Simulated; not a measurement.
The cell below belongs to a search over invented structures; it isn't taken from experiment.

Input and command of a plane-wave DFT calculation:

```yaml
crystal:
  lattice:
    - [2.9526974844, 0.0, 0.0]
    - [0.0, 2.9526974844, 0.0]
    - [0.0, 0.0, 8.5803124316]
  atoms:
    - { symbol: Zn, position: [0.0, 0.0, 0.0] }
    - { symbol: Zn, position: [0.5, 0.5, 0.251781431] }
    - { symbol: Zn, position: [0.5, 0.5, 0.748218569] }
    - { symbol: Co, position: [0.0, 0.0, 0.5], spin: 1.96 }
    - { symbol: "N", position: [0.5, 0.5, 0.0] }
    - { symbol: "N", position: [0.0, 0.0, 0.292059259], spin: 0.15 }
    - { symbol: "N", position: [0.0, 0.0, 0.707940741], spin: 0.15 }
basis:
  ecutwfc: 420
kpoints:
  mp_grid: { grid: [10, 10, 4] }
hamiltonian:
  xc: pbe
scf:
  occupations: { method: gaussian, width: 0.1 }
output:
  forces: true
  stress: true
  eigenvalues: true
  populations: true
magnetization:
  spin_polarized: true
relax:
  adjacent_minimum: "off"
  f_tol: 0.01
  max_steps: 30
  cell: { stress_tol: 0.1, fix: [volume] }
```

```bash
dft run input.yaml --threads 1 --pin off --max-ram 2560MiB --backend cpu --events-out ev --progress --plain --runs-dir out
```

Processor: Arm Neoverse V2, 1 thread, on a host shared with other jobs.

Q: How long does it run, and how much memory does it take?

A: About 2.3 min, peak memory 0.59 GiB. It solves 43 bands at 63 k points (after reduction by symmetry) with about 1409 plane waves, in 47 SCF iterations over 4 ionic steps.
